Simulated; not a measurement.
# GdSe (rocksalt): zero-pressure volume and bulk modulus with PBEsol

The task here is to estimate one member of a computed series from the others.

Method: DFT PBEsol with U = 6 eV on Gd 4f, scalar-relativistic, plane waves, PAW.

1 further run of the same task is left out (set aside as unsound or not needed).

### Starting point

The structure is cubic, space group Fm-3m (No. 225). The conventional cell has a = 5.771 Å, b = 5.771 Å, c = 5.771 Å, α = 90.00°, β = 90.00°, γ = 90.00°. Around Gd (site symmetry m-3m) lie 6 Se at 2.89 Å. Se (site symmetry m-3m) has 6 Gd at 2.89 Å as nearest neighbours.

Coordinates:

```
Gd Se
1.0
     0.00000    2.88550    2.88550
     2.88550    0.00000    2.88550
     2.88550    2.88550    0.00000
Gd Se
1 1
Direct
  0.50000 0.50000 0.50000
  0.00000 0.00000 0.00000
```

An earlier run on this cell at PBE+U (U_eff = 6 eV on Gd 4f) gave 3.14 GPa at 24.025 Å³/atom (8×8×8 mesh), no gap, moments in the atoms' spheres Gd 7.09 μB. The cell is compressed at this level.

Set-up of the first run:

The input, input.yaml:

```yaml
crystal:
  lattice:
    - [0.0, 2.8855003553, 2.8855003553]
    - [2.8855003553, 0.0, 2.8855003553]
    - [2.8855003553, 2.8855003553, 0.0]
  atoms:
    - { symbol: Gd, position: [0.5, 0.5, 0.5], spin: 7.8 }
    - { symbol: Se, position: [0.0, 0.0, 0.0] }
basis:
  ecutwfc: 420
  ecutrho_ratio: 4
kpoints:
  mp_grid: { grid: [8, 8, 8] }
hamiltonian:
  xc: pbesol
  hubbard: { sites: [{ species: Gd, l: f, u_eff: 6.0 }] }
scf:
  occupations: { method: gaussian, width: 0.05 }
  lower_state_search: "off"
output:
  forces: true
  stress: true
  eigenvalues: true
  populations: true
  hubbard: { sites: [{ species: Gd, l: f }] }
magnetization:
  spin_polarized: true
checkpoint:
  read: start.run
  write: ck
  compress: false
  write_wavefunctions: false
  write_every: 100000
```

start.run holds the state of a PBE+U run on this cell.

On the command line:

```console
$ dft run input.yaml --threads 4 --pin off --max-ram 6144MiB --backend cpu --events-out ev --progress --plain --runs-dir out
```

Among the steps run: At the given cell; Stepping to 23.921 Å³/atom; Stepping to 23.840 Å³/atom; Volume × 0.98 of the new zero; Volume × 1.02 of the new zero; Volume × 0.96 of the new zero; Volume × 1.04 of the new zero.

One of the session's tables, all rows but one given; the rest of the session is left out.

It belongs to the step «Energy and pressure against volume». 

| volume (Å³/atom) | energy (meV/atom) | pressure (GPa) |
| --- | --- | --- |
| 22.886 | 10.98 | 3.83 |
| 23.363 | 2.64 | 1.81 |
| 23.840 | 0.00 | 0.00 |
| 24.317 | ? | ? |
| 24.793 | 9.54 | -3.08 |

Estimate the missing values for volume (Å³/atom) = 24.317.

Worked estimate for «energy (meV/atom)». A straight line through the neighbours (23.840, 0.00) and (24.793, 9.54) gives 0.00 + (9.54 − 0.00) × (24.317 − 23.840) / (24.793 − 23.840) = 4.78; a parabola fitted to 3 rows on both sides gives 2.31.

The run gave: energy (meV/atom): 2.48; pressure (GPa): -1.62. In «energy (meV/atom)» the line misses by +2.30 and the parabola by -0.17.

To keep in mind: Warnings in the runs' records: filled band counts differ across k points, stability check not made.

Wall times with 2 atoms in the input, where recorded: PBE+U single point, 1.7 s; PBEsol+U single point (7 runs), 1.6 to 2.4 s each. They ran on 4 threads of Arm Neoverse V2. Each time covers all that its run computed. The hosts were shared, and the program was a development build.
